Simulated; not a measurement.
**Charge transition levels of H started in the widest void in rocksalt YN**

Supercell of 65 atoms (a = 9.713 Å, b = 9.713 Å, c = 9.713 Å, α = 90.00°, β = 90.00°, γ = 90.00°), the single k point (¼, ¼, ¼) without its symmetry partners, the program with PAW and plane waves, without spin–orbit coupling. Each charge state was relaxed with PBEsol; other functionals are single points on PBEsol atoms; where several starts ran, each row takes the lowest. The valence top and gap of the host come from its small cell on a dense mesh, with the band extrema sought between the mesh points, lined up by the mean potential. Energies hold the monopole and alignment terms (assumed dielectric constant 20) and put the Fermi level at the host's valence top.

PBEsol (host gap 0.07 eV):

```tsv
charge	energy less that of q = +1 (eV)	moment (μB)	nearest atoms to the placed atom or the middle of the vacant sites (Å)
+1	0.000	0 (no spin)	N 1.04, Y 2.15, Y 2.15, Y 2.15, N 2.65, N 2.65
0	1.680	1.0	Y 2.11, Y 2.11, Y 2.12, Y 2.12, N 2.17, N 2.18
−1	1.921	0 (no spin)	Y 2.07, Y 2.08, Y 2.08, Y 2.08, N 2.25, N 2.25
```

Question: Where do the PBEsol transition levels lie? A level (q/q′) is [E(q′) − E(q)]/(q − q′).

Answer: Among the charges computed, from the valence top: (+1/−1) at 0.96 eV, above the gap. The state 0 is never the lowest among those computed.

Question: With a host gap of 1.05 eV, estimate where HSE06 puts the levels of the charges +1, 0, −1.

Answer: Among the charges computed, from the valence top: (+1/−1) at 1.69 eV, above the gap. The state 0 is never the lowest among those computed.

HSE06 (host gap 1.05 eV):

```tsv
charge	energy less that of q = +1 (eV)	moment (μB)	nearest atoms to the placed atom or the middle of the vacant sites (Å)
+1	0.000	0 (no spin)	N 1.04, Y 2.15, Y 2.15, Y 2.15, N 2.65, N 2.65
0	2.722	1.0	Y 2.11, Y 2.11, Y 2.12, Y 2.12, N 2.17, N 2.18
−1	3.387	0 (no spin)	Y 2.07, Y 2.08, Y 2.08, Y 2.08, N 2.25, N 2.25
```

r²SCAN (host gap 0.54 eV):

```
charge  energy less that of q = +1 (eV)  moment (μB)  nearest atoms to the placed atom or the middle of the vacant sites (Å)
    +1                            0.000  0 (no spin)                          N 1.04, Y 2.15, Y 2.15, Y 2.15, N 2.65, N 2.65
     0                            2.056          1.0                          Y 2.11, Y 2.11, Y 2.12, Y 2.12, N 2.17, N 2.18
    −1                            2.409  0 (no spin)                          Y 2.07, Y 2.08, Y 2.08, Y 2.08, N 2.25, N 2.25
```

Question: Where do the r²SCAN transition levels lie? A level (q/q′) is [E(q′) − E(q)]/(q − q′).

Answer: Among the charges computed, from the valence top: (+1/−1) at 1.20 eV, above the gap. The state 0 is never the lowest among those computed.

Question: By HSE06 the formation energies against the elements at the valence top are -0.59 eV (q = +1), 2.12 eV (q = 0), 2.80 eV (q = −1). Which of these states is stable with the Fermi level 0.26 eV above the valence top?

Answer: E(q) + q·E_F gives -0.33 eV (q = +1), 2.12 eV (q = 0), 2.54 eV (q = −1), so q = +1 (charges beyond the list could lie lower).

A level within a few tenths of an eV of an edge may be shallow, or near the edge only because that functional's gap is too small. A cell of this size at one k point can't place a shallow carrier.

Semilocal functionals tend to spread a hole or an electron that a hybrid traps, and a hybrid on PBEsol atoms lacks the distortion that traps it.

Each state relaxed from few starts and may have missed a lower structure; the structure can change with the charge, also beyond the atoms listed.

PBEsol closes or nearly closes the host's gap, so its charge states and levels have no sound basis.

A level outside the gap means that one of its two charge states isn't stable for a Fermi level in the gap, in this cell.

Interstitial hydrogen in YN probably acts as a donor: with both HSE06 and r²SCAN, the positive state is the lowest of those computed across the whole gap. The geometry shows why. As a proton, hydrogen binds to the lone pair of a nitride ion, with an N–H distance of 1.04 Å typical of a covalent bond. In the negative state it leaves nitrogen and has yttrium as its closest neighbours, as expected of a hydride ion. This switch of bonding partner probably helps to make the neutral state unfavourable. The conduction band, mainly Y 4d, seems to lie too low for hydrogen to keep two electrons, so the hydride would tend to give them up to the band.

The HSE06 formation energy of −0.59 eV for the positive state at the valence top suggests that hydrogen would readily compensate acceptors. That energy rises with the Fermi level and turns positive within the gap, so incorporation is less favourable in n-type material. Whether hydrogen would rather occupy a nitrogen vacancy, where it can also be a donor, remains open.

Wall time of the runs, where recorded: PBEsol single point (5 runs, 2 to 64 atoms), 1.5 to 24 s each on 7 to 8 threads, plus one NVIDIA GB300 GPU for 2 of the runs; r2SCAN single point (8 runs, 2 to 65 atoms), 1 to 44 s each on 7 to 8 threads, plus one NVIDIA GB200 or GB300 GPU for 5 of the runs; PBEsol relaxation (3 runs, 65 atoms), 5.5 to 9.1 s each on one NVIDIA GB200 GPU, with 8 threads; HSE06 single point (8 runs, 2 to 65 atoms), 2.8 s to 6.4 min each on 7 to 8 threads, plus one NVIDIA GB200 or GB300 GPU for 5 of the runs. They ran on 7 to 8 threads of Arm Neoverse V2 (where recorded), plus one NVIDIA GB200 or GB300 GPU for 15 of the runs. Each time covers all that its run computed. Some machines were shared, and the program was a development build.
